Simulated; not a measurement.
## CuO under changes of volume

One of the cells (9.699 Å³/atom); the others are scaled copies at fixed shape and fractional positions:

```
CELL_PARAMETERS angstrom
3.17953 0.00000 0.00000
-1.58977 2.75356 0.00000
0.00000 0.00000 4.43149
ATOMIC_POSITIONS crystal
Cu 0.00000 0.00000 0.00000
Cu 0.00000 0.00000 0.50000
O 0.33333 0.66667 0.25000
O 0.66667 0.33333 0.75000
```

Measurements of this composition are mostly on another form, of space group No. 15.

```yaml
Program: an electronic-structure code
Functional: PBE
Potentials_or_basis: built-in PAW
Cutoff: "420 eV (not typed: the program's choice for these potentials)"
k_mesh: 10 × 10 × 6
Occupations: fermi-dirac, width 0.05 eV
Spin: no spin polarisation
```

```csv
volume (Å³/atom),energy over the lowest point (meV/atom),pressure (GPa)
9.117,52.07,20.0
9.311,31.10,14.9
9.505,16.00,10.3
9.699,?,?
9.893,0.98,2.6
10.087,0.00,-0.7
10.281,2.76,-3.7
```

What does the run at 9.699 Å³/atom give?

Energy over the lowest point 6.14 meV/atom; pressure 6.2 GPa.

Worked out: A Birch-Murnaghan fit of order 3 (a polynomial in V^(-2/3)) to the other rows has its minimum at 10.04 Å³/atom with B0 = V·E''(V) = 164 GPa and B' = 4.8 at fixed shape and positions, which overstates the stiffness. It gives 6.15 meV/atom at 9.699 Å³/atom, against the run's 6.14, and -dE/dV = 6.1 GPa, against 6.2.

Energies are extrapolated to zero smearing.

Caveats: the run has no spin polarisation.

Timing: 7 timed runs behind this (PBE single point; inputs of 4 atoms) took 1.6 to 1.9 s of wall time each (median 1.9 s), on 2 threads of Intel Xeon Platinum 8488C (Sapphire Rapids). Launch command: `dft run input.yaml --threads 2 --pin off --max-ram 5120MiB --backend cpu --events-out ev --progress --plain --runs-dir out`. The hosts were shared, and the program was a development build.
